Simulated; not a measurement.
# NaVAsO5: field gradients at two levels of theory

Cell: a Materials Project structure (computed, not necessarily an observed phase), ions relaxed with PBE at fixed cell.

```yaml
crystal:
  lattice:
    - [6.80705, 0.00000, 0.00000]
    - [0.00000, 8.87978, 0.00000]
    - [-3.00440, 0.00000, 6.55907]
  atoms:
    - { symbol: Na, position: [0.24228, 0.57925, 0.23052] }
    - { symbol: Na, position: [0.75772, 0.07925, 0.26948] }
    - { symbol: Na, position: [0.75772, 0.42075, 0.76948] }
    - { symbol: Na, position: [0.24228, 0.92075, 0.73052] }
    - { symbol: V, position: [0.74488, 0.73933, 0.52353] }
    - { symbol: V, position: [0.25512, 0.23933, 0.97647] }
    - { symbol: V, position: [0.25512, 0.26067, 0.47647] }
    - { symbol: V, position: [0.74488, 0.76067, 0.02353] }
    - { symbol: As, position: [0.24945, 0.56485, 0.74789] }
    - { symbol: As, position: [0.75055, 0.06485, 0.75211] }
    - { symbol: As, position: [0.75055, 0.43515, 0.25211] }
    - { symbol: As, position: [0.24945, 0.93515, 0.24789] }
    - { symbol: O, position: [0.43388, 0.69220, 0.90270] }
    - { symbol: O, position: [0.56612, 0.19220, 0.59730] }
    - { symbol: O, position: [0.56612, 0.30780, 0.09730] }
    - { symbol: O, position: [0.43388, 0.80780, 0.40270] }
    - { symbol: O, position: [0.63714, 0.54331, 0.38004] }
    - { symbol: O, position: [0.36286, 0.04331, 0.11996] }
    - { symbol: O, position: [0.36286, 0.45669, 0.61996] }
    - { symbol: O, position: [0.63714, 0.95669, 0.88004] }
    - { symbol: O, position: [0.75292, 0.69007, 0.74811] }
    - { symbol: O, position: [0.24708, 0.19007, 0.75189] }
    - { symbol: O, position: [0.24708, 0.30993, 0.25189] }
    - { symbol: O, position: [0.75292, 0.80993, 0.24811] }
    - { symbol: O, position: [0.84509, 0.95566, 0.60891] }
    - { symbol: O, position: [0.15491, 0.45566, 0.89109] }
    - { symbol: O, position: [0.15491, 0.04434, 0.39109] }
    - { symbol: O, position: [0.84509, 0.54434, 0.10891] }
    - { symbol: O, position: [0.05120, 0.82161, 0.07987] }
    - { symbol: O, position: [0.94880, 0.32161, 0.42013] }
    - { symbol: O, position: [0.94880, 0.17839, 0.92013] }
    - { symbol: O, position: [0.05120, 0.67839, 0.57987] }
```

Atoms are numbered from 1 in the order listed; like atoms form one site, named after its first atom.

First run. Method: Kohn–Sham DFT, PBE, plane waves and PAW, scalar-relativistic, collinear spin, 420 eV cutoff, Γ-centred 6×4×5 k-points, Fermi–Dirac smearing 0.05 eV. Start moments as typed (μB): 0 0 0 0 -1 1 1 -1 0 0 0 0 0 0 0 0 0 0 0 0 0 0 0 0 0 0 0 0 0 0 0 0 by atom.

```json
{"site": "Na", "atom": "1", "V_zz (10²¹ V/m²)": "1.06", "η": "0.31", "m (μB)": "0.00"}
{"site": "V", "atom": "5", "V_zz (10²¹ V/m²)": "1.26", "η": "0.68", "m (μB)": "-0.67"}
{"site": "As", "atom": "9", "V_zz (10²¹ V/m²)": "-1.30", "η": "0.35", "m (μB)": "0.00"}
{"site": "O13", "atom": "13", "V_zz (10²¹ V/m²)": "13.90", "η": "0.17", "m (μB)": "0.00"}
{"site": "O17", "atom": "17", "V_zz (10²¹ V/m²)": "13.19", "η": "0.26", "m (μB)": "0.00"}
{"site": "O21", "atom": "21", "V_zz (10²¹ V/m²)": "-1.06", "η": "0.88", "m (μB)": "0.07"}
{"site": "O25", "atom": "25", "V_zz (10²¹ V/m²)": "13.30", "η": "0.30", "m (μB)": "0.00"}
{"site": "O29", "atom": "29", "V_zz (10²¹ V/m²)": "13.84", "η": "0.23", "m (μB)": "-0.01"}
```

Second run. The same atoms and settings, except that a Hubbard term is added (U = 3.1 eV on V d).

(1) Given the first result, estimate the second.

## Answers

(1) 

```
site  atom   V_zz     η  change of V_zz  m (μB)
  Na     1   1.07  0.31           +0.01    0.00
   V     5   1.45  0.36           +0.19   -0.73
  As     9  -1.41  0.31           -0.11    0.00
 O13    13  14.07  0.19           +0.17    0.00
 O17    17  13.37  0.25           +0.18    0.01
 O21    21   0.97  0.47               –    0.09
 O25    25  13.39  0.31           +0.09    0.00
 O29    29  13.97  0.25           +0.13    0.00
```

The largest change of V_zz along a kept axis is on V, from 1.26 to 1.45. The whole tensor moves most on O21, by 1.11 along its most changed direction. In per cent, |V_zz| changes by +2 on Na, +15 on V, +9 on As, +1 on O (all sites that start above 0.5, bar those whose gradient vanishes or changes sign or whose main axis turns by over 40°). Where |V_zz| stays above 0.1 and the axes keep their order, η moves most on V, from 0.68 to 0.36. On O21 the largest principal value lies along another axis in the second run, so the two V_zz can't be compared directly. The absolute magnetisation of the cell goes from 4.7 to 5.2 μB.

The magnetic order is the one that the run reached from its start moments, not necessarily the measured one.
For the first run: With a gap of 0.5 eV on this mesh, the gradients can still move by some per cent as the k-mesh gets denser.
For the second run: The largest force is 0.3 eV/Å, so the atoms aren't at the calculated equilibrium and relaxing them would move these values.

Cost: of two timed runs behind this (inputs of 32 atoms), the shorter took 4.8 min of wall time and the longer 9.7 min, on 4 threads of Intel Xeon 6975P-C (Granite Rapids). Launch command: `dft run input.yaml --threads 4 --pin off --max-ram 8192MiB --backend cpu --events-out ev --progress --plain --runs-dir out`. The hosts were shared, and the program was a development build.
